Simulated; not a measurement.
## Structure types of TaC compared at 67 GPa

Structure types of TaC are relaxed in primitive cells with their symmetry kept at 67 GPa, on PAW files; LAPW relaxes the small cells further and takes the PAW cell for the others (marked *). The enthalpy is E + pV at zero temperature, without zero-point motion. Only the types listed were tried, and differences under about 5 meV/atom are mesh noise. The real phase may be another.

Level of theory: DFT with PBE, scalar-relativistic, in the program; Fermi–Dirac smearing of 0.08 eV, no spin polarisation. LAPW: all electrons, basis error target 0.5 meV/atom; PAW: frozen-core files, cutoff 420 eV.

k meshes: rocksalt 16×16×16, CsCl 15×15×15, WC 16×16×14, NiAs 11×11×6, zincblende 15×15×15.

Spin–orbit coupling is left out, which matters for the heavy atoms.

Task: Which type is lowest in enthalpy, and by how much?

Result: rocksalt, 535 meV/atom below WC. The whole table:

```json
{"start type": "rocksalt", "ends as": "rocksalt, Fm-3m", "a, b, c (Å)": "4.254, 4.254, 4.254", "V (Å³/atom)": "9.62", "H − H(lowest), LAPW (meV/atom)": "0.0", "same, PAW": "0.0"}
{"start type": "CsCl", "ends as": "CsCl, Pm-3m", "a, b, c (Å)": "2.645, 2.645, 2.645", "V (Å³/atom)": "9.26", "H − H(lowest), LAPW (meV/atom)": "904.8", "same, PAW": "903.1"}
{"start type": "WC", "ends as": "WC, P-6m2", "a, b, c (Å)": "2.867, 2.867, 2.759", "V (Å³/atom)": "9.82", "H − H(lowest), LAPW (meV/atom)": "535.2", "same, PAW": "535.5"}
{"start type": "NiAs*", "ends as": "NiAs, P6_3/mmc", "a, b, c (Å)": "2.937, 2.937, 5.366", "V (Å³/atom)": "10.02", "H − H(lowest), LAPW (meV/atom)": "550.0", "same, PAW": "550.1"}
{"start type": "zincblende", "ends as": "zincblende, F-43m", "a, b, c (Å)": "4.514, 4.514, 4.514", "V (Å³/atom)": "11.50", "H − H(lowest), LAPW (meV/atom)": "1472.6", "same, PAW": "1479.9"}
```

Task: Split the lead of rocksalt over WC into energy and pV.

Result: For WC less rocksalt: ΔE = +454.3 meV/atom, and p·ΔV = 67 GPa × +0.1936 Å³ × 6.242 meV/(GPa·Å³) = +81.0 meV/atom, together 535.3 meV/atom. rocksalt wins on both counts.

Time and hardware: 10 timed runs behind this (inputs of 2 to 4 atoms) took 9.1 s to 5.6 min of wall time each (median 62 s), on one thread of Intel Xeon Platinum 8259CL (Skylake/Cascade Lake). Launch command: `dft run input.yaml --threads 1 --pin off --max-ram 3584MiB --backend cpu --events-out ev --progress --plain --runs-dir out`. The hosts were shared, so the times are rough. The program was a development build.
